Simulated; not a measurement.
Relaxed sheet of LuAs:

```xyz
2
Lattice="4.5995 0.0000 0.0000 -2.2997 3.9832 0.0000 0.0000 0.0000 28.0000" Properties=species:S:1:pos:R:3 pbc="T T F"
Lu    0.0000    2.6555   14.0000
As    2.2997    1.3277   14.0000
```

Theory: DFT PBE+D3(BJ), scalar-relativistic, plane waves, PAW. Settings: cutoff 420 eV, Γ-centred mesh 9×9×1 on the computed 2-atom cell, Gaussian smearing of 0.02 eV; no spin polarisation. No periodic images along c.

Atoms relax at each strain; gaps are the least on the k mesh and, where one was run, the band path; stress is positive in compression. Unstrained, the thickness is 0.000 Å; its gap was read on the k mesh alone and doesn't compare with the rows, so it is left out.

Under biaxial strain:

| strain (%) | ΔE (meV/cell) | σxx (N/m) | σyy (N/m) | gap | thickness (Å) |
| --- | --- | --- | --- | --- | --- |
| -4 | 157.7 | 3.81 | 3.81 | 1.55 eV | 0.000 |
| -2 | 37.0 | 1.71 | 1.71 | 1.60 eV | 0.000 |
| +2 | 33.4 | -1.39 | -1.39 | 1.61 eV | 0.000 |
| +4 | 125.9 | -2.49 | -2.49 | 1.57 eV | 0.000 |
| +7 | ? | ? | ? | ? | ? |

Task: Fill in the missing row.

Result: ΔE (meV/cell): 353.8, σxx (N/m): -3.72, σyy (N/m): -3.72, gap: 1.33 eV, thickness (Å): 0.000.

Spin-orbit coupling is left out, which matters for the bands of heavy elements. The sheet is a generated trial structure of the honeycomb type, which may not exist.

The stresses at ±2 % give slopes of 77 (xx) and 77 N/m (yy), which are C11 + C12 and C22 + C12 of the sheet. The energy agrees: (ΔE₊ + ΔE₋)/(ε²·A) with A = 18.32 Å² is 154 N/m, against their sum of 155 N/m. Compression by 2 % costs more than stretching (37 against 33 meV), the usual anharmonicity of bonds.

Wall-clock times with 2 atoms in the input, where recorded: PBE+D3(BJ) relaxation (5 runs), 17 to 21 s each; PBE+D3(BJ) cell relaxation, 75 s. They ran on 2 threads of Intel Xeon Platinum 8375C (Ice Lake). Launch command: `dft run input.yaml --threads 2 --pin off --max-ram 5632MiB --backend cpu --events-out ev --progress --plain --runs-dir out`. The times give a sense of scale, and aren't a controlled comparison. The hosts were shared with other jobs. The program was a development build.
